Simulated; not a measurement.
Computed with DFT PBE, scalar-relativistic, plane waves, PAW. All cells share a 420 eV cutoff and Γ-centred k meshes spaced at most about 0.3 Å⁻¹ (about 0.25 or finer for metals, 2π included). No spin polarisation.

Temperature and zero-point effects are left out.

Two forms of Al2BAs2 were relaxed alike.

1.

```cif
data_structure
_symmetry_space_group_name_H-M 'P4mm'
_symmetry_Int_Tables_number 99
_cell_length_a 3.9757
_cell_length_b 3.9757
_cell_length_c 5.5713
_cell_angle_alpha 90.000
_cell_angle_beta 90.000
_cell_angle_gamma 90.000
_cell_volume 88.06
loop_
_atom_site_label
_atom_site_type_symbol
_atom_site_symmetry_multiplicity
_atom_site_Wyckoff_symbol
_atom_site_fract_x
_atom_site_fract_y
_atom_site_fract_z
_atom_site_occupancy
Al1 Al 2 c 0.50000 0.00000 0.11642 1
B1 B 1 b 0.50000 0.50000 0.25234 1
As1 As 2 c 0.50000 0.00000 0.65429 1
```

2.

```cif
data_structure
_symmetry_space_group_name_H-M 'P-3m1'
_symmetry_Int_Tables_number 164
_cell_length_a 3.0121
_cell_length_b 3.0121
_cell_length_c 10.9809
_cell_angle_alpha 90.000
_cell_angle_beta 90.000
_cell_angle_gamma 120.000
_cell_volume 86.28
loop_
_atom_site_label
_atom_site_type_symbol
_atom_site_symmetry_multiplicity
_atom_site_Wyckoff_symbol
_atom_site_fract_x
_atom_site_fract_y
_atom_site_fract_z
_atom_site_occupancy
Al1 Al 2 d 0.33333 0.66667 0.12433 1
B1 B 1 a 0.00000 0.00000 0.00000 1
As1 As 2 d 0.33333 0.66667 0.68202 1
```

Task: Which is lower in energy, and by how much?

Result: Cell 2 is lower, by 146 meV/atom. Cell 1 has space group P4mm (No. 99), 17.6 Å³/atom and no gap on its mesh; cell 2 has space group P-3m1 (No. 164), 17.3 Å³/atom and no gap. Counting As or B atoms around Al (for each partner element, those within 1.25 times its shortest distance or 1.15 times the sum of covalent radii, where it is the nearest in units of that sum or under 1.3; a plus sign parts groups by distance over the sum of covalent radii), cell 1 has Al 3+1 and cell 2 has Al 6. Even the lower one lies +0.24 eV/atom against the reference forms of the elements (uncorrected), so neither is stable at this level. Both come from invented guesses.

Weakly bound directions are ill-defined at this level, which has no dispersion term (P-3m1), and this can change margins and order among such cells. In P4mm, P-3m1 an odd number of electrons in the primitive cell allows no gap without spin; a larger cell or a magnetic state could open one. Cells relaxed within their symmetry can be saddle points.
